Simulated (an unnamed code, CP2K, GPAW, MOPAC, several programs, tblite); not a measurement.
## What each method gives for Ga2AsN (ordering on zincblende)

An ordered 4-atom cell of Ga2AsN on the zincblende lattice (R3m), relaxed with r2SCAN in the unnamed code, was computed with several methods. Space group R3m (No. 160), trigonal; a = 3.593 Å, c = 17.950 Å in the conventional setting, 16.72 Å³ an atom. N has 4 Ga at 1.95–2.14 Å; As has 4 Ga at 2.33–2.44 Å; Ga has 3 N at 2.14 Å and 1 As at 2.44 Å; Ga has 1 N at 1.95 Å and 3 As at 2.33 Å. All values are calculated for a non-magnetic cell, which may be hypothetical.

```
N As Ga
1.0
     1.79643    1.03717    5.98328
    -1.79643    1.03717    5.98328
     0.00000   -2.07434    5.98328
N As Ga
1 1 2
Direct
  0.00086 0.00086 0.00086
  0.50195 0.50195 0.50195
  0.63783 0.63783 0.63783
  0.10936 0.10936 0.10936
```

Gaps and times are for a single point on this cell; volume and bulk modulus come from each method's own relaxation or energy curve at fixed shape, which is too stiff where a cell has free coordinates or axes. Times are rough, from shared hosts (Arm Neoverse V2), and each method has its own mesh and cell size. A double dagger marks a value from a curve with shape and coordinates held. A star marks a curve whose lowest point is an end point. PM6 (MOPAC), PM7 (MOPAC), GFN1-xTB (tblite), GFN2-xTB (tblite) treat a cluster of cells at its zone centre, which samples few k points: where these miss a band edge, the gap comes out too large for that reason alone. Gaps from k meshes are read at a limited set of points (mesh, symmetry points, PBE's band edges), so each method's own least gap may be somewhat smaller. xTB and the PM methods were fitted mostly to molecules, and can miss a solid's gap by electronvolts. Minimal bases can be far off for gaps. d marks a direct gap, i an indirect one (no mark: not told apart), a dash a value that wasn't computed or didn't pass its checks.

```
                              method              kind      gap (eV)  own volume (Å³/atom)  bulk modulus (GPa)  atoms computed  processor time
light PBE (260 eV and a coarse mesh)  light plane-wave  overlap 0.48                     –                   –               4           2.2 s
                                 PBE         semilocal  overlap 0.52                 17.38                 91‡               4            11 s
                         PM7 (MOPAC)    semi-empirical          2.63                16.38‡                199‡             108               –
                   GFN1-xTB (tblite)     tight binding             0               18.66*‡                78*‡             108               –
              PBE/single zeta (GPAW)       small basis  overlap 0.39                     –                   –               4               –
                              r2SCAN         semilocal  overlap 0.46                 16.72                108‡               4            35 s
                      PBE/SZV (CP2K)       small basis  overlap 0.13                     –                   –               4               –
                   GFN2-xTB (tblite)     tight binding             0                     –                   –             108               –
                     PBE/DZVP (CP2K)       small basis  overlap 0.48                     –                   –               4               –
                         PM6 (MOPAC)    semi-empirical          3.34                     –                   –             108               –
```

Volumes against r2SCAN's: PBE +4.0 %.

With PBE and r2SCAN the bands overlap or touch, or nearly. Semilocal functionals can close a real gap, so this doesn't show a metal; small gaps of other methods may in turn close between the points read or with spin-orbit coupling, and the solid may be a semimetal.

The runs are scalar-relativistic, without spin-orbit coupling.
